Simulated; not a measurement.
## LaP (WC-type structure)

The computed numbers are results of r²SCAN, scalar-relativistic (no spin polarisation) in a plane-wave PAW code at 500 eV, 10×10×10 k-mesh, Gaussian smearing of 0.05 eV. The datasets are the program's generated set soft_2.

```
CELL_PARAMETERS angstrom
4.13530 0.00000 0.00000
-2.06765 3.58128 0.00000
0.00000 0.00000 3.78226
ATOMIC_POSITIONS crystal
La 0.00000 0.00000 0.00000
P 0.66667 0.33333 0.50000
```

The start was a prototype's sites filled with these elements. The Crystallography Open Database lists the compound in space group Fm-3m (rock salt), so this is a trial structure.

The run above is the reference. The same cell was run again with other input settings; several of them aren't fit for production, so the rows show the settings' effect and aren't properties of the material.

```tsv
keys changed	outcome	ΔE (meV/atom)	P (GPa)	gap on the mesh (eV)	cell moment (μB)	largest force component (eV/Å)	SCF iterations	rough core-seconds	new warnings
none (reference)	converged	0.0	0.1	0.05	–	0.000	–	–	–
hamiltonian.pseudopotentials: {"kind": "paw", "source": "jth"}	converged	–	0.2	0.07	–	0.000	7	20	cutoff below recommended; radial quadrature taken
scf.occupations.method: "gaussian" → "tetrahedron_uncorrected"; scf.occupations.width: 0.05 → null	converged	0.0	0.0	0.05	–	0.000	7	16	band table not solved further
basis.xc_grid: 3	converged	0.0	0.1	0.05	–	0.000	7	17	–
scf.lower_state_search: "light"	converged	0.0	0.1	0.05	–	0.000	7	18	–
```

These changes also left energy (to 0.1 meV/atom), pressure, gap, moment and forces as in the reference: scf.initial_density.chi_scale: 0.0; scf.lower_state_search: "off" | scf.algorithm: "density_mixing".

ΔE is the energy with the smearing extrapolated to zero. It is left out where the change alters the Hamiltonian or the spin treatment. The varied runs start from atomic densities (corrected by the program's trained start where that serves), with the default search for lower states unless a row changes it.

What happens with these changes: scf.n_extra_bands: 8; hamiltonian.hubbard: {"sites": [{"species": "La", "l": "f", "u_eff": 3.0}], "double_counting": "amf"}; scf.occupations.method: "gaussian" → "methfessel_paxton"; scf.occupations.width: 0.05 → 0.3?

outcome converged, P (GPa) 0.1, gap on the mesh (eV) 0.05, largest force component (eV/Å) 0.000, SCF iterations 8, rough core-seconds 17.

Changing scf.algorithm only steers the path to self-consistency, so the energy stays within 0.5 meV/atom.

Other pseudopotential files need their own cutoff; where it is too low, pressure and moments show the cutoff and not the files.

2 further runs (cut off, refused for memory, with changed atoms or starts, or in doubt) are left out.

Of the reference: Spin–orbit coupling, which matters for such heavy elements, is left out.

Hardware used for the timed runs behind this: 2 threads of Arm Neoverse V2. The hosts were shared with other jobs. The program was a development build.
